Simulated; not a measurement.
Computed with an electronic-structure code, DFT PBE, scalar-relativistic, plane waves, PAW. Cutoff 420 eV, Γ-centred meshes of about 0.25 Å⁻¹ or finer for metals and 0.3 Å⁻¹ for insulators (2π included), Gaussian smearing. No spin polarisation.

All energies are static (0 K, no zero-point motion).

Compare these two cells of SiBN2, each relaxed at this level.

1.

```
Si B N
1.0
     2.69193    0.00000    0.00000
    -1.34597    2.33128    0.00000
     0.00000    0.00000   16.17283
Si B N
2 2 4
Direct
  0.00000 0.00000 0.07531
  0.00000 0.00000 0.92468
  0.33333 0.66667 0.37242
  0.66667 0.33333 0.62758
  0.66667 0.33333 0.37241
  0.33333 0.66667 0.62759
  0.33333 0.66667 0.11658
  0.66667 0.33333 0.88342
```

2.

```
Si B N
1.0
     2.98537   -3.33221    0.00000
     2.98537    3.33221    0.00000
    -2.12127    0.00000    3.62413
Si B N
2 2 4
Direct
  0.34172 0.65828 0.75000
  0.65828 0.34172 0.25000
  0.01944 0.98056 0.25000
  0.98056 0.01944 0.75000
  0.00840 0.27775 0.59557
  0.72225 0.99160 0.90443
  0.27775 0.00840 0.09557
  0.99160 0.72225 0.40443
```

Problem. Which would you expect to be lower, and how large is the difference?

Solution. Cell 1 is lower, by 288 meV/atom. Cell 1 has space group P-3m1 (No. 164), 12.7 Å³/atom and a gap of 0.68 eV on its mesh; cell 2 has space group C2/c (No. 15), 9.0 Å³/atom and no gap. Counting N atoms around B and Si (those within 1.25 times the shortest such distance or 1.15 times the sum of covalent radii, 1.27 where that leaves under three), cell 1 has Si 3, B 3 and cell 2 has Si 4, B 4. Cell 1 holds Si–Si pairs (shortest 2.44 Å); in cell 2 the shortest Si–Si distance is 2.91 Å. In cell 1, Si is surrounded by 3 N at 1.69 Å and 1 Si at 2.44 Å; B is surrounded by 3 N at 1.55 Å; around N on its first site lie 3 B at 1.55 Å; 1 more site not described. In cell 2, Si is surrounded by 4 N at 1.87–1.89 Å; B has 2 N at 1.52 Å and 2 N at 1.62 Å; N has 1 B at 1.52 Å, 1 B at 1.62 Å and 2 Si at 1.87–1.89 Å. Both come from trial cells of a structure search.

Weakly bound directions are ill-defined at this level, which has no dispersion term (P-3m1), and this can change margins and order among such cells. Kohn–Sham gaps at this level usually fall short of measured ones. Trial moments fell under 0.15 μB along the way in C2/c; another start might hold them. With atoms moved at random, cell 1 came back. Cell 2 had no clear such test and can be a saddle point.

Wall-clock times, where recorded: PBE single point (2 runs, 8 atoms), 17 to 18 s each on one thread; PBE cell relaxation (2 runs, 8 atoms), 16 s to 1.8 min each on one thread; PBE phonon run, 6 min on 3 threads. They ran on Arm Neoverse V1. Launch command of the longest: `dft run input.yaml --threads 3 --pin off --max-ram 7680MiB --backend cpu --events-out ev --progress --plain --runs-dir out`. Each time covers all that its run computed. The hosts were shared with other jobs. The program was a development build.
